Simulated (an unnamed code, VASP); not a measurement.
## One calculation of Fe, two programs

The input INCAR:

```
SYSTEM = Fe
ALGO = Fast ; EDIFF = 1E-7
ENCUT = 520 ; GGA = CA
ISIF = 2 ; ISMEAR = -1
LASPH = .True. ; LCHARG = .False.
LREAL = .False. ; LWAVE = .False.
NBANDS = 15 ; NELM = 80
PREC = Accurate ; SIGMA = 0.1
```

File KPOINTS:

```
k-points
0
Gamma
  13 13 13
  0 0 0
```

POSCAR

```
Fe
1.0
    0.0000000000      2.4093825442      2.4093825442
    2.4093825442      0.0000000000      2.4093825442
    2.4093825442      2.4093825442      0.0000000000
Fe
2
Direct
    0.1250000000      0.1250000000      0.1250000000
    0.8750000000      0.8750000000      0.8750000000
```

Input for the unnamed code:

```yaml
crystal:
  lattice:
    - [0.0, 2.4093825442, 2.4093825442]
    - [2.4093825442, 0.0, 2.4093825442]
    - [2.4093825442, 2.4093825442, 0.0]
  atoms:
    - { symbol: Fe, position: [0.125, 0.125, 0.125] }
    - { symbol: Fe, position: [0.875, 0.875, 0.875] }
hamiltonian:
  xc: lda
  pseudopotentials:
    kind: paw
    paw:
      Fe: "pseudopotentials/Fe.paw"
basis:
  ecutwfc: 420
  fft_grid_basis: typed
kpoints:
  mp_grid: { grid: [13, 13, 13], shift: [0, 0, 0] }
magnetization:
  spin_polarized: false
scf:
  occupations: { method: fermi_dirac, width: 0.1 }
  lower_state_search: "off"
output:
  stress: true
```

Alike in both runs: task single point; functional LDA; k mesh 13 × 13 × 13; occupations fermi-dirac, width 0.1 eV; no spin polarisation.

|  | VASP | unnamed code |
| --- | --- | --- |
| version | VASP 6.6.1 | unnamed code |
| potentials or method | VASP PAW LDA potentials, release 64 (Fe) | plane waves (420 eV) with PAW, scalar-relativistic |
| plane-wave cutoff (eV) | 520 | 420 |
| valence electrons in the cell | 16 | 32 |

```csv
,VASP,unnamed code,unnamed code less VASP
pressure (GPa),-8.5,-6.8,+1.63
```

The two sets of potentials don't hold the same shells in valence. The unnamed code warned: «pseudo_functional_mismatch».

Caveats: the run has no spin polarisation. Spin polarisation is off, so any magnetic state and its effect on volume and gap are missing.

Cost of the runs:

|  | unnamed code | VASP |
| --- | --- | --- |
| wall time | 1.2 s | not given |
| run on | 2 threads | 1 core |
| processor | Arm Neoverse V1 | Intel Xeon Platinum 8259CL (Skylake/Cascade Lake) |
| launch command | not recorded | `mpirun -np 1 vasp_std > vasp.out` |

Each run was timed once on a host shared with other jobs, which can slow it. A run may also have computed things that aren't shown. The unnamed code was a development build. These times show the scale of the cost.
